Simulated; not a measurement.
SrVO$_{3}$: relaxation

Launch command:

```bash
dft run input.yaml --threads 2 --pin off --max-ram 4096MiB --backend cpu --events-out ev --progress --plain --runs-dir out
```

input.yaml:

```yaml
crystal:
  lattice:
    - [3.97763346, 0.0, 0.0]
    - [0.0, 3.97763346, 0.0]
    - [0.0, 0.0, 7.95526692]
  atoms:
    - { symbol: V, position: [0.0, 0.0, 0.0], spin: 1.0 }
    - { symbol: V, position: [0.0, 0.0, 0.5], spin: 1.0 }
    - { symbol: O, position: [0.5, 0.0, 0.0] }
    - { symbol: O, position: [0.5, 0.0, 0.5] }
    - { symbol: O, position: [0.0, 0.5, 0.0] }
    - { symbol: O, position: [0.0, 0.5, 0.5] }
    - { symbol: O, position: [0.0, 0.0, 0.25] }
    - { symbol: O, position: [0.0, 0.0, 0.75] }
    - { symbol: Sr, position: [0.5, 0.5, 0.25] }
    - { symbol: Sr, position: [0.5, 0.5, 0.75] }
  symmetry: { detect: false, time_reversal: true }
kpoints:
  mp_grid: { grid: [6, 6, 3], shift: [0, 0, 0] }
magnetization:
  spin_polarized: true
scf:
  occupations: { method: fermi_dirac, width: 0.0207 }
  lower_state_search: "off"
hamiltonian:
  pseudopotentials: { kind: paw }
  xc: pbe
  hubbard:
    projectors: all-electron-ortho-atomic
    sites: [{ species: V, l: d, u_eff: 3.95 }]
basis:
  ecutwfc: 420
  fft_grid_basis: typed
relax:
  max_steps: 40
  f_tol: 0.03
output:
  forces: true
  stress: true
  eigenvalues: true
  bader: true
  populations: true
  elf: true
  write_potential: true
  volumetric_format: npy
  dos:
    e_range: [-12, 8]
    de: 0.05
    projected: { site_lists: { O: [O], Sr: [Sr], V: [V] } }
checkpoint:
  read: saved_state
```

Origin of the cell: a known structure type with other elements, at an estimated volume, so it need not be a known compound.

The saved state is a converged single point of the same cell, with its larger moments on V1 up, V2 up.

The program first moved the atoms by about 0.01 Å at random, to leave a saddle point that the symmetry would hold.

Steps:

```
step  ΔF (meV/atom)  max force component (eV/Å)  SCF iterations  step was
   1            0.0                       0.125              25  accepted
   2           -0.1                       0.119              18  accepted
   3           -0.2                       0.066              12  accepted
   4           -0.3                       0.085               4  accepted
   5           -0.3                       0.098               5  accepted
   6           11.7                       1.185              32  rejected
   7           -0.6                       0.145              56  accepted
   8           -1.0                       0.216               5  accepted
   9           -1.7                       0.285               9  accepted
  10           -2.7                       0.346              20  accepted
  11           -3.9                       0.350              11  accepted
  12           -4.6                       0.396              15  accepted
  13           32.2                       2.896              17  rejected
  14           -7.6                       0.401              40  accepted
  15          -11.1                       0.427              17  accepted
  16           10.3                       2.406              12  rejected
  17          -15.8                       0.114              20  accepted
  18          -16.0                       0.308              16  accepted
  19          -16.7                       0.168              16  accepted
  20          -17.4                       0.165              10  accepted
  21          -16.9                       0.158              15  rejected
  22          -17.9                       0.076              19  accepted
  23          -18.1                       0.025              16  accepted
  24          -18.1                       0.025               7  accepted
```

Before:

Space group Pm-3m (No. 221); the run's cell has a = 3.978 Å, b = 3.978 Å, c = 7.955 Å, α = 90.00°, β = 90.00°, γ = 90.00°. Shortest distances: O–V 1.99 Å, O–O 2.81 Å, O–Sr 2.81 Å, Sr–V 3.44 Å.

After:

Space group Pm (No. 6); the run's cell has a = 3.978 Å, b = 3.978 Å, c = 7.955 Å, α = 90.00°, β = 90.00°, γ = 90.00°. Shortest distances: O–V 1.75 Å, O–Sr 2.67 Å, O–O 2.77 Å, Sr–V 3.36 Å.

```xyz
10
Lattice="3.9776 0.0000 0.0000 0.0000 3.9776 0.0000 0.0000 0.0000 7.9553" Properties=species:S:1:pos:R:3 pbc="T T T"
V     0.1437   -0.0101    0.0014
V     0.0004   -0.1511    3.9793
O     1.8929    0.0406    0.0035
O     1.9848    0.0905    3.9809
O    -0.0992    2.0201    0.0028
O     0.0006    2.0792    3.9812
O    -0.0391    0.0394    1.9929
O    -0.0396    0.0390    5.9692
Sr    2.0510    1.9216    1.9916
Sr    2.0514    1.9222    5.9664
```

| Property | Result |
| --- | --- |
| Free energy lowered by | 18.1 meV/atom |
| Final pressure | -5.59 GPa |
| Relaxation steps listed | 24 |
| Gap on the mesh | 0.99 eV |
| Site moments at the end (small spheres, which read low) | V1 +0.8, V2 +0.8 μB |
| Total moment | 2.00 μB |

Caveats: the SCF threshold is looser than advised for a stress; the magnetic state was chosen at the start cell and may not be the lowest after relaxing; the program displaced the start to leave a saddle point.

It ran for 58 min on 2 threads of Arm Neoverse V1, with other jobs on the host, peak memory 0.97 GiB, from a saved density.
